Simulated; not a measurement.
Y on an Ir site in LaIr2, calculated

Computed with a plane-wave PAW code (scalar-relativistic, PAW set soft_2): PBEsol, no spin polarisation, 420 eV cutoff, k-mesh 3×3×3.

The relaxed host crystal (no gap at this level of theory):

```
La Ir
1.0
     0.00000    3.81871    3.81871
     3.81871    0.00000    3.81871
     3.81871    3.81871    0.00000
La Ir
2 4
Direct
  0.75000 0.75000 0.75000
  0.50000 0.50000 0.50000
  0.12500 0.12500 0.12500
  0.62500 0.12500 0.12500
  0.12500 0.62500 0.12500
  0.12500 0.12500 0.62500
```

Supercell of 24 atoms, rows of the matrix [[1,-1,1],[1,1,-1],[-1,1,1]] times the cell vectors; Y on an Ir site at (0.125, 0.125, 0.125) in fractions of the cell above. Atoms are relaxed at the host's cell, from a start shaken by 0.03 Å near the defect.

Distances from the Y atom (Å), by shell of the perfect crystal:

```
shell  perfect crystal  relaxed, charge 0
 6 Ir             2.70               2.76
 6 La             3.17               3.28
```

```csv
charge,gap of the cell on the mesh (eV)
0,0.06
```

Formation energy of the neutral defect: 1.63 eV, taking atoms from and to the elements' standard states (no corrections for gases), so it belongs to those chemical potentials alone.

Caveats: small supercell, so energies and levels can be off by tenths of an eV; one random start near the defect, so other minima are possible.

Wall time of the runs, where recorded: PBEsol single point (24 atoms), 5.7 s; PBEsol cell relaxation (6 atoms), 12 s; PBEsol relaxation (24 atoms), 1.9 min. They ran on 8 threads of Intel Xeon Platinum 8175M (Skylake/Cascade Lake). The times give a sense of scale, and aren't a controlled comparison. The machines were shared, so the times are rough. The program was a development build.
